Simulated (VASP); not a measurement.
Input of a VASP 6.6.1 run:

File INCAR:

```
SYSTEM = Si2HC2
ALGO = Normal
EDIFF = 1E-7
ENCUT = 450
ISIF = 2
ISMEAR = 0
LASPH = .True.
LCHARG = .False.
LMIXTAU = .True.
LREAL = .False.
LWAVE = .False.
METAGGA = R2SCAN
NBANDS = 28
NELM = 80
PREC = Accurate
SIGMA = 0.05
```

Contents of KPOINTS:

```
k-points
0
Gamma
  8 8 1
  0 0 0
```

POSCAR

```
Si2HC2
1.0
    3.0800000000      0.0000000000      0.0000000000
   -1.5400000000      2.6673580000      0.0000000000
    0.0000000000      0.0000000000     23.7900000000
C Si H
4 4 2
Direct
    0.0000000000      0.0000000000      0.3211910000
    0.3333330000      0.6666670000      0.4251480000
    0.6666670000      0.3333330000      0.5313090000
    0.3333330000      0.6666670000      0.6369440000
    0.3333330000      0.6666670000      0.3458510000
    0.6666670000      0.3333330000      0.4517340000
    0.3333330000      0.6666670000      0.5575760000
    1.0000000000      0.0000000000      0.6627630000
    0.0000000000      0.0000000000      0.7388180298
    0.0000000000      0.0000000000      0.2748610000
```

Potentials or basis: VASP PAW PBE potentials, release 64 (C, Si, H).

Command:

```sh
$ cat potpaw_PBE.64/C/POTCAR potpaw_PBE.64/Si/POTCAR potpaw_PBE.64/H/POTCAR > POTCAR
$ mpirun -np 1 vasp_std > vasp.out
```

Question: Predict the largest force.

Answer: 2.872 eV/Å.

Question: Predict the band gap on the k mesh.

Answer: 2.97 eV, indirect (least direct gap 4.25 eV).

Forces on the atoms (eV/Å):
```
C    0.000  0.000  0.016
C    0.000  0.000  0.031
C    0.000  0.000  0.025
C    0.000  0.000  0.158
Si   0.000  0.000 -0.032
Si   0.000  0.000 -0.028
Si   0.000  0.000 -0.049
Si   0.000  0.000  2.751
H    0.000  0.000 -2.872
H    0.000  0.000  0.000
```

Caveat: the PAW data sets were made with another functional, which shifts forces and pressure a little. r2SCAN opens gaps a little over a GGA but as a rule still falls short of measured ones.

The r2SCAN single point behind this (10 atoms in its input) took 5.3 min of wall time on one MPI rank of Intel Xeon 6975P-C (Granite Rapids). The host was shared, so the time is rough.
